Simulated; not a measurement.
Wanted: the native input for a run.

```
Task                : relaxation of cell and atoms
Functional          : LDA
Potentials or basis : built-in PAW
Cutoff              : 420 eV (not typed: the program's choice for these potentials)
k mesh              : 8 × 8 × 9
Occupations         : fermi-dirac, width 0.05 eV
Spin                : no spin polarisation
Hubbard terms       : Ti d U = 3 eV
Hubbard projectors  : ortho-atomic (the default)
Double counting     : fll (the default)
```

The system is TiAs.

```xyz
2
Lattice="3.5863 0.0000 0.0000 0.0000 3.5863 0.0000 0.0000 0.0000 2.8093" Properties=species:S:1:pos:R:3 pbc="T T T"
Ti    0.0000    0.0000    0.0000
As    1.7932    1.7932    0.0000
```

The cell was built by a generator and needn't be a form met in nature.

One way to write it, as run:

input.yaml

```yaml
crystal:
  lattice:
    - [3.58633, 0.0, 0.0]
    - [0.0, 3.58633, 0.0]
    - [0.0, 0.0, 2.80932]
  atoms:
    - { symbol: Ti, position: [0.0, 0.0, 0.0] }
    - { symbol: As, position: [0.5, 0.5, 0.0] }
hamiltonian:
  xc: lda
  pseudopotentials: { kind: paw }
  hubbard: { sites: [{ species: Ti, l: d, u_eff: 3.0 }] }
kpoints:
  mp_grid: { grid: [8, 8, 9] }
scf:
  occupations: { method: fermi_dirac, width: 0.05 }
output:
  forces: true
  stress: true
  eigenvalues: true
  write_density: true
  write_potential: true
  elf: true
  volumetric_format: npy
relax:
  f_tol: 0.01
  max_steps: 40
  cell: { stress_tol: 0.05 }
```

Potentials or basis: built-in PAW.

Command:

```sh
$ dft run input.yaml --threads 2 --pin off --max-ram 5632MiB --backend cpu --events-out ev --progress --plain --runs-dir out
```

Results of the run:

* Relaxed volume: 18.43 Å³/atom
* Relaxed cell: a = 3.583 Å, b = 3.583 Å, c = 2.872 Å, α = 90.00°, β = 90.00°, γ = 90.00°
* Space group after relaxing (to 0.05 Å): P4/mmm (No. 123)
* Energy gained by relaxing: 5.6 meV/atom
* Ionic steps: 6
* Pressure after relaxing: 0.0 GPa
* Band gap on the k mesh: none (metal or under the smearing width)

Caveat: the plane-wave basis is chosen anew once the cell has moved, so the energies of steps on either side of that aren't comparable; U without spin polarisation on a metal has little footing; the PAW data sets come from PBE, with cores solved anew for the run's functional, which leaves a small shift of forces and pressure; the U is typed as a test and isn't derived for this compound.

Run time: 23 s on 2 threads of Intel(R) Xeon(R) Platinum 8259CL CPU @ 2.50GHz (Skylake/Cascade Lake), with other jobs on the host, peak memory 0.45 GiB.
